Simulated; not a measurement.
H started in the widest void in spinel ZnGa2O4, 57 atoms, charge 0

These are results of an electronic-structure code, DFT, PBEsol, PAW, plane waves, not measurements.

Command:

```sh
dft run in.yaml --threads 8 --pin off --max-ram 17100MiB --runs-dir r --events-out ev --progress --plain
```

The input less its lattice and atoms (starting moments on atoms near the defect: 1 μB in all):

```yaml
crystal:
  symmetry: { detect: false }
kpoints:
  mp_grid: { grid: [1, 1, 1], shift: [0.25, 0.25, 0.25] }
hamiltonian:
  xc: pbesol
magnetization:
  spin_polarized: true
scf:
  occupations: { method: fermi_dirac, width: 0.01 }
relax:
  f_tol: 0.03
  max_steps: 80
  escape_saddle: false
  adjacent_minimum: "off"
output:
  forces: true
  eigenvalues: true
  populations: true
```

Start:

```
Zn Ga O H
1.0
     8.34002    0.00000    0.00000
     0.00000    8.34002    0.00000
     0.00000    0.00000    8.34002
Zn Ga O H
8 16 32 1
Direct
  0.87439 0.37291 0.37239
  0.37247 0.87775 0.37555
  0.37755 0.37310 0.87850
  0.12741 0.12916 0.12381
  0.87479 0.87314 0.87236
  0.62307 0.62857 0.12468
  0.62463 0.12471 0.62657
  0.12273 0.62293 0.62550
  0.49941 0.00068 0.00228
  0.74948 0.25000 0.99877
  0.75069 0.99861 0.24862
  0.00181 0.50210 0.99698
  0.25456 0.75104 0.99712
  0.99874 0.00748 0.50055
  0.50498 0.50056 0.50171
  0.25232 0.24880 0.49810
  0.24780 0.49747 0.25214
  0.50082 0.24904 0.25028
  0.74829 0.75282 0.49593
  0.25163 0.00106 0.74414
  0.74939 0.49685 0.75426
  0.99957 0.75338 0.24420
  0.99629 0.25282 0.75053
  0.49886 0.75269 0.75252
  0.51248 0.00878 0.23563
  0.73538 0.24163 0.23906
  0.51323 0.23963 0.00794
  0.73800 0.00761 0.01162
  0.01394 0.51523 0.23641
  0.23849 0.74212 0.24118
  0.01177 0.73944 0.00722
  0.23811 0.51079 0.00815
  0.01370 0.01649 0.74126
  0.24204 0.23764 0.74291
  0.00946 0.23535 0.51180
  0.23655 0.01298 0.51296
  0.26487 0.26229 0.26390
  0.48686 0.48589 0.26255
  0.49165 0.26030 0.48995
  0.25859 0.49455 0.49183
  0.50554 0.51379 0.73867
  0.73971 0.73921 0.73690
  0.51090 0.73502 0.51173
  0.74046 0.51382 0.51188
  0.75906 0.76075 0.25565
  0.98553 0.98700 0.26060
  0.98953 0.75977 0.48905
  0.75863 0.98426 0.48634
  0.76443 0.26190 0.76154
  0.98799 0.49022 0.76373
  0.99222 0.26383 0.99258
  0.75978 0.49060 0.99229
  0.26511 0.75803 0.76137
  0.48806 0.98657 0.76328
  0.48891 0.76459 0.98831
  0.26211 0.99038 0.98503
  0.49850 0.71225 0.29099
```

Steps:

```json
{"step": "start", "energy less the first (eV)": "0.000", "largest force component (eV/Å)": "1.477"}
{"step": "1", "energy less the first (eV)": "-0.480", "largest force component (eV/Å)": "0.865"}
{"step": "2", "energy less the first (eV)": "-0.723", "largest force component (eV/Å)": "0.194"}
{"step": "3", "energy less the first (eV)": "-0.742", "largest force component (eV/Å)": "0.011"}
{"step": "4", "energy less the first (eV)": "-0.742", "largest force component (eV/Å)": "0.011"}
```

A structure on the way, about -0.72 eV from the start:

```xyz
57
Lattice="8.3400 0.0000 0.0000 0.0000 8.3400 0.0000 0.0000 0.0000 8.3400" Properties=species:S:1:pos:R:3 pbc="T T T"
Zn    7.2927    3.1241    3.1277
Zn    3.1277    7.2962    3.1181
Zn    3.1272    3.1263    7.3008
Zn    1.0419    1.0473    1.0358
Zn    7.2950    7.2924    7.3024
Zn    5.2102    5.2277    1.0499
Zn    5.2126    1.0417    5.2220
Zn    1.0440    5.2044    5.2166
Ga    4.1661    0.0071    8.3399
Ga    6.2496    2.0897    0.0024
Ga    6.2631    0.0042    2.0859
Ga    0.0010    4.1727    0.0008
Ga    2.0837    6.2540    8.3325
Ga    0.0036    0.0090    4.1714
Ga    4.1794    4.1655    4.1813
Ga    2.0925    2.0786    4.1700
Ga    2.0719    4.1561    2.0931
Ga    4.1728    2.0831    2.0888
Ga    6.2667    6.2606    4.1811
Ga    2.0864    0.0012    6.2490
Ga    6.2539    4.1704    6.2663
Ga    0.0025    6.2592    2.0838
Ga    8.3363    2.0842    6.2573
Ga    4.1688    6.2588    6.2635
O     4.2685    0.1252    1.9838
O     6.1604    1.9971    1.9950
O     4.2681    1.9959    0.0840
O     6.1597    0.0966    0.0979
O     0.0953    4.2599    1.9930
O     1.9585    6.1620    1.9901
O     0.0893    6.1564    0.0912
O     1.9891    4.2604    0.0977
O     0.0976    0.0988    6.1663
O     1.9926    1.9898    6.1632
O     0.0944    1.9805    4.2636
O     2.0008    0.0869    4.2626
O     2.1791    2.1695    2.1884
O     4.0669    4.0367    2.1859
O     4.0795    2.1736    4.0877
O     2.1749    4.0752    4.0811
O     4.2617    4.2612    6.1655
O     6.1675    6.1601    6.1695
O     4.2712    6.1562    4.2990
O     6.1631    4.2663    4.2681
O     6.3842    6.3499    2.1829
O     8.2432    8.2499    2.1833
O     8.2545    6.3500    4.0880
O     6.3463    8.2401    4.0776
O     6.3572    2.1842    6.3544
O     8.2443    4.0707    6.3585
O     8.2415    2.1833    8.2558
O     6.3370    4.0853    8.2590
O     2.1796    6.3478    6.3507
O     4.0742    8.2467    6.3508
O     4.0717    6.3572    8.2227
O     2.1771    8.2474    8.2459
H     4.1788    6.1800    2.1668
```

End:

```
Zn Ga O H
1.0
     8.34002    0.00000    0.00000
     0.00000    8.34002    0.00000
     0.00000    0.00000    8.34002
Zn Ga O H
8 16 32 1
Direct
  0.87514 0.37441 0.37565
  0.37569 0.87405 0.37457
  0.37460 0.37443 0.87506
  0.12481 0.12524 0.12540
  0.87513 0.87503 0.87510
  0.62445 0.62566 0.12633
  0.62544 0.12530 0.62605
  0.12501 0.62471 0.62604
  0.50001 0.00097 0.99940
  0.74983 0.25027 0.00071
  0.75115 0.00098 0.25055
  0.99956 0.50008 0.00073
  0.24891 0.74987 0.99947
  0.00055 0.99969 0.50031
  0.50010 0.49873 0.50165
  0.25030 0.24944 0.50036
  0.24888 0.49863 0.25052
  0.50008 0.24978 0.25054
  0.75125 0.74987 0.50169
  0.25021 0.99965 0.75008
  0.74983 0.50002 0.75097
  0.00006 0.74982 0.25057
  0.00010 0.24987 0.75051
  0.50007 0.74987 0.75061
  0.51185 0.01559 0.23865
  0.73960 0.23891 0.23903
  0.51161 0.23899 0.01090
  0.73878 0.01114 0.01182
  0.01095 0.51023 0.23906
  0.23424 0.73801 0.23866
  0.01087 0.73834 0.01094
  0.23877 0.51114 0.01186
  0.01175 0.01133 0.73886
  0.23850 0.23813 0.73878
  0.01176 0.23813 0.51189
  0.24010 0.00983 0.51052
  0.26052 0.26068 0.26209
  0.48823 0.48398 0.26237
  0.48855 0.26074 0.49019
  0.26134 0.48863 0.48927
  0.51156 0.51027 0.73969
  0.73964 0.73823 0.73961
  0.51186 0.73806 0.51638
  0.73879 0.51115 0.51177
  0.76593 0.76163 0.26238
  0.98909 0.98940 0.26204
  0.98929 0.76138 0.49018
  0.76125 0.98853 0.48929
  0.76163 0.26163 0.76225
  0.98841 0.48839 0.76222
  0.98828 0.26154 0.98915
  0.76006 0.48983 0.99050
  0.26055 0.76143 0.76155
  0.48851 0.98941 0.76142
  0.48828 0.76171 0.98484
  0.26128 0.98861 0.98931
  0.50025 0.74901 0.25145
```

The run converged.

Time: 81 s of wall time on 8 threads of a Platinum 8259CL processor, on a host shared with other runs; peak host memory 2.3 GiB.

Task: How much energy did the relaxation gain, and which atom moved most?

Result: 0.74 eV in 4 steps, from a start with small random displacements (neighbours that lie too close to an added atom are first pushed off); atom 57 (H) moved 0.45 Å, the median atom 0.04 Å (drift of the whole cell removed).

The moment started at 1 μB and ended at 1.0 μB; no other spin state is shown. The one k point has no symmetry partners, which can distort the end along one axis.
